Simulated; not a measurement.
An input:

```yaml
crystal:
  lattice:
    - [14.0, 0.0, 0.0]
    - [0.0, 14.4, 0.0]
    - [0.0, 0.0, 14.8]
  atoms:
    - { symbol: Nb, position: [0.5, 0.5, 0.5], spin: 7.0 }
  symmetry: { detect: false, time_reversal: true }
hamiltonian:
  xc: blyp
  pseudopotentials:
    kind: paw
    paw:
      Nb: "pseudopotentials/Nb.paw"
basis:
  ecutwfc: 420
  fft_grid_basis: typed
kpoints:
  mp_grid: { grid: [1, 1, 1], shift: [0, 0, 0] }
magnetization:
  spin_polarized: true
scf:
  occupations: { method: fermi_dirac, width: 0.01 }
```

Output

```
Warning: where an SCF of this run starts from atoms to list the orders of its open shells, Nb (site 0, from 0) starts with 4.00 μB on its 4d shell and 1.00 μB on its 5s shell, in the place of the 7.00 μB that the deck gives it: its open shells can hold no more by Hund's first rule. To start from spheres of the given moment, type scf.initial_density.shell_occupations: []
Engine: dft, aarch64-unknown-linux-gnu
Pseudopotentials: kind: paw
Pseudopotential: Nb, paw, valence charge 13, recommended cutoff 420 eV (normal) 
Functional definition: BLYP
  parameter beta = 0.0042
  parameter a = 0.04918
  parameter b = 0.132
  parameter c = 0.2533
  parameter d = 0.349
  exchange = b88_x(beta = beta)
  correlation = lyp_c(a = a, b = b, c = c, d = d)
Crystal: 1 atoms, lattice volume = 2983.680 Å³
Basis set: ecut = 420 eV, 58327 PW (Γ), exchange–correlation on 192×200×200 points (8 copies of the dense FFT grid, shifted against one another)
Bands: 14, of which v1, the nominal top of the filled ones, is band 7 counted from 1 (6 counted from 0)
Symmetry: 1 space group operations
k-points: 1
Non-local potential: Nb, projectors of the file, l = 0: 3, l = 1: 2, l = 2: 2, l = 3: 1
PAW form: soft (Blöchl's): semilocal exchange-correlation on the pseudo side does not see the compensation charge
PAW frozen core: Nb, regenerated for the run's functional, and the local potential with it (the file was generated under x = pbe(κ = 0.804, μ = 0.2195149727645171), c = pbe(β = 0.06672455060314922))
PAW one-centre angular grid: Nb, 590 points (default); XC on 64 Gauss nodes
Initial density: superposition of atomic densities (neutral atoms: chi_scale 0, normalization atom)
Starting moments: Σ|m| = 7 μB on 1 of 1 site
Initial wavefunctions: pseudopotential atomic-orbital guess
Functional: x = b88, c = lyp
iter 1 solved again at ethr=2.08e-4 eV; its pass at ethr=3.10e-3 eV (dr2=2.70e-2 eV) is discarded
SCF iter   1: F=—  HF=-4558.779991 eV  |F-HF|=—  |Δ(HF+E_count)|=         —  Δρ=4.62e-4 (↑4.62e-4 ↓4.05e-4)  dr2=2.94e-2  dr2_m=2.45e-3  M=5.000 μB ∫|m|=5.001 μB  β_m=0.30  ethr=2.08e-4  ⟨swp⟩=1.0  Hψ=226  notcnv=0
Mixer restart at iter 1: flushing history
spin=Collinear: Resta preconditioning applied to the charge; magnetization (m = ρ↑ − ρ↓) channel mixes plain (no charge-response kernel on spin).
...
SCF iter  16: F=-4558.852233 eV  HF=-4558.852233 eV  |F-HF|=8.19e-12  |Δ(HF+E_count)|=  3.18e-11  Δρ=6.82e-8 (↑6.82e-8 ↓3.00e-9)  dr2=8.88e-11  dr2_m=3.14e-11  M=5.000 μB ∫|m|=5.001 μB  β_m=0.99  ethr=1.00e-12  ⟨swp⟩=1.0  Hψ=76  notcnv=0
iter 17 did not close the SCF: its close was put off for the readings that it lacked (scf_convergence_deferred on its scf_iter line)
SCF iter  17: F=-4558.852233 eV  HF=-4558.852233 eV  |F-HF|=2.09e-11  |Δ(HF+E_count)|=  4.46e-11  Δρ=5.18e-8 (↑5.18e-8 ↓1.52e-9)  dr2=4.60e-11  dr2_m=1.88e-11  M=5.000 μB ∫|m|=5.001 μB  β_m=0.99  ethr=1.00e-12  ⟨swp⟩=1.0  Hψ=76  notcnv=0
iter 18 met the thresholds in force, and the SCF goes on: an eigenvalue changes by 3.90 meV, over its tolerance of 1.00 meV (output.eigenvalues, Limitations)
SCF iter  18: F=-4558.852233 eV  HF=-4558.852233 eV  |F-HF|=8.19e-12  |Δ(HF+E_count)|=  1.12e-10  Δρ=5.72e-8 (↑5.72e-8 ↓1.63e-9)  dr2=5.70e-11  dr2_m=2.25e-11  M=5.000 μB ∫|m|=5.001 μB  β_m=1.00  ethr=1.00e-12  ⟨swp⟩=1.0  Hψ=76  notcnv=0
iter 19 met the thresholds in force, and the SCF goes on: an eigenvalue changes by 1.46 meV, over its tolerance of 1.00 meV (output.eigenvalues, Limitations)
SCF iter  19: F=-4558.852233 eV  HF=-4558.852233 eV  |F-HF|=1.09e-11  |Δ(HF+E_count)|=  4.82e-11  Δρ=3.54e-8 (↑3.54e-8 ↓1.49e-9)  dr2=1.47e-11  dr2_m=9.06e-12  M=5.000 μB ∫|m|=5.001 μB  β_m=1.00  ethr=1.00e-12  ⟨swp⟩=1.0  Hψ=73  notcnv=0
Mixer restart at iter 19: flushing history
SCF iter  20: F=-4558.852233 eV  HF=-4558.852233 eV  |F-HF|=3.64e-12  |Δ(HF+E_count)|=  3.82e-11  Δρ=6.81e-8 (↑6.81e-8 ↓2.82e-9)  dr2=8.42e-11  dr2_m=3.13e-11  M=5.000 μB ∫|m|=5.001 μB  ethr=1.00e-12  ⟨swp⟩=1.0  Hψ=64  notcnv=0
SCF 1 converged in 20 iterations: F = -4558.852233 eV  dr2 = 8.42e-11
iteration 20: the least curvature of the free energy that was read at this close is 0.002 (0.093 in the run's own bands): near zero (its residual is 0.004), and the free energy falls along no way that was tried (none was if the reading's last walks met no value under 0.05)
smearing (spin ↑): bands 8 to 9 share 1.000 electrons (bands counted from 0; each is filled to between 0.4997 and 0.5003 of a full level; at each k-point the levels lie within 2.2e-5 eV, against a smearing width of 0.0100 eV). The entropy term TS of this state is 0.0139 eV
this state was not tested for a lower state beside it, because the run, or the one whose unfinished state it starts from, had just changed how it reads a spin channel of negative density, and what the mixer has kept since is too young for the test to read (history_still_growing; see scf.lower_state_search)
SCF converged after 20 iterations
an eigenvalue changed by more than its tolerance at an iteration that met the thresholds in force, so the SCF went on 2 times, its first undamped step at iteration 19: the last check found none over its tolerance
Magnetization: 5.0000 μB (9.0000 up, 4.0000 down)
Absolute magnetization: 5.0010 μB (∫|ρ↑−ρ↓|, with the PAW one-centre terms)
Spin contamination: 0.0003 ħ² per cell (⟨S²⟩ above its minimum at these occupations)
Per-site moments (μB) at R_I (Å): [(4.999760479941363, 5.775)]
Free energy (F): -4558.852233 eV
Harris-Foulkes:  -4558.852233 eV  (|F-HF|=3.64e-12)
Internal energy: -4558.838370 eV  (E = F + TS)
E sigma→0 (E₀):  -4558.845301 eV
Entropy (-TS):   -0.013863 eV (-13.863 meV/atom)
Fermi energy:    -3.082859 eV
--- Per-component energies (eV) ---
  E_band       = -333.455676
  E_kinetic    = 391.843880
  E_local      = -2617.658323  (includes V_loc(G=0)·N_el)
  E_nonlocal   = 127.841062
  E_hartree    = 1038.494498
  E_xc         = -167.960815
  E_vxc        = -202.456830  (∫ρ·V_xc dr)
  E_paw        = -3091.866166  (= ΣΔE_a)
  E_vpaw       = -110.014463  (= ΣTr[D̂ρ^β])
  E_aug_tail   = 0.000010  (compensation charges beyond the density's cutoff)
  E_ewald      = -239.619320
  E_core_change = 0.086803  (= ΣΔE_core)
  E_smearing   = -0.013863  (= −TS)
  E_closure    = 0.000000  (closes the sum)
  Σ components = -4558.852233   (vs F -4558.852233, Δ=0.00e0)
--- Band table (eV) ---
  k-point 0 ↑: bands = ["-58.3517", "-34.5521", "-34.5521", "-34.5519", "-4.1008", "-3.3644", "-3.3642", "-3.3642", "-3.0829", "-3.0828", "-1.0131", "-1.0118", "-1.0098", "-0.0378"]
  k-point 0 ↓: bands = ["-56.5437", "-32.5428", "-32.5427", "-32.5423", "-2.4399", "-1.2988", "-1.2985", "-1.0302", "-1.0297", "-1.0296", "0.1635", "0.2010", "0.2104", "0.2205"]
```

Launched by

```sh
dft run input.yaml --threads 4 --pin off --max-ram 8192MiB --backend cpu --events-out ev --progress --plain --runs-dir out
```

On 4 threads of Arm Neoverse V1 (shared host) this took about 60 s of wall time and 230 s of CPU time, with 1.7 GiB at the peak.
